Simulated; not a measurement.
The cell is an ordered 8-atom cell of LaSc3N4 on the wurtzite lattice (Cm) (it has left that coordination); cell and atoms were relaxed with r2SCAN. Space group Cm (No. 8), monoclinic; conventional cell a = 11.756 Å, b = 3.807 Å, c = 6.638 Å, β = 123.2°, 15.54 Å³ an atom. Sc has 4 N at 2.13–2.22 Å; Sc has 5 N at 2.04–2.40 Å; N has 4 Sc at 2.13–2.45 Å and 1 La at 2.45 Å; N has 4 Sc at 2.22–2.27 Å and 1 La at 2.71 Å; Sc has 5 N at 2.11–2.45 Å; La has 5 N at 2.29–2.71 Å; N has 2 Sc at 2.04–2.11 Å and 2 La at 2.29 Å; N has 4 Sc at 2.17–2.40 Å and 1 La at 2.47 Å.

```xyz
8
Lattice="5.8479 -1.9033 -0.5919 5.8479 1.9033 -0.5919 -3.0569 0.0000 5.8924" Properties=species:S:1:pos:R:3 pbc="T T T"
Sc   -1.0197    0.0000    1.9441
Sc    0.3770    0.0000    5.1801
N     8.8706    0.0000   -0.3606
N    -1.6102    0.0000    4.0820
Sc    3.6125    0.0000    4.4478
La    7.6294    0.0000    1.7533
N     1.6777    0.0000    3.6062
N     5.4820    0.0000    0.5426
```

The questions ask for values computed with an electronic-structure code on this geometry. Values at 0 K without nuclear motion; no magnetic order is allowed, and the phase may be a hypothetical one.

Given (8×8×6 mesh): The PBE gap is indirect, 1.85 eV (Γ to C₂–Y₂ (0.20 of the way from C₂)), below the direct gap of 2.13 eV at Γ–C (0.90 of the way from Γ).

(1) How does the gap change from PBE to PBE+SOC (8×8×6)?

(2) Estimate the gap with r2SCAN on 8×8×6.

(3) How does the gap change from PBE to HSE06 (4×4×4)?

(4) How does the gap change from PBE to PBE0 (4×4×4)?

(5) Roughly how does the cost of the PBE+SOC run (8×8×6) compare with r2SCAN's (8×8×6)?

Results:

(1) With PBE+SOC the valence top lies at L₂ and the conduction bottom at k = (0.328, -1/3, 0), 1.81 eV higher; the smallest vertical gap, at Γ–C (0.90 of the way from Γ), is 2.06 eV. The gap differs by -0.04 eV from PBE's.

(2) With r2SCAN the valence top lies at L₂ and the conduction bottom at k = (0.328, -1/3, 0), 2.14 eV higher; the smallest vertical gap, at Γ–C (0.90 of the way from Γ), is 2.43 eV. The gap differs by +0.29 eV from PBE's.

(3) The HSE06 gap is indirect, 2.82 eV (Γ to k = (0.328, -1/3, 0)), below the direct gap of 3.17 eV at C. The gap differs by +0.97 eV from PBE's.

(4) With PBE0 the valence top lies at Γ and the conduction bottom at k = (0.328, -1/3, 0), 3.52 eV higher; the smallest vertical gap, at C, is 3.88 eV. The gap differs by +1.67 eV from PBE's.

(5) About 4 times as much (12 core-minutes against 3 core-minutes, on 4 threads of Arm Neoverse V1, on a shared host).

Only the levels marked +SOC include spin-orbit coupling.

Where an edge lies off the special points, it is a point of the mesh or the k point where a search put PBE's edge or least direct gap, reused for the other functionals, whose own edges may lie a little apart; PBE's own value is read along its path and can be a few hundredths of an eV high.

Coordinates of k points refer to the reciprocal vectors of the primitive cell of the runs.

The meshes of the hybrids are coarse, so their gaps aren't converged to the digits shown.
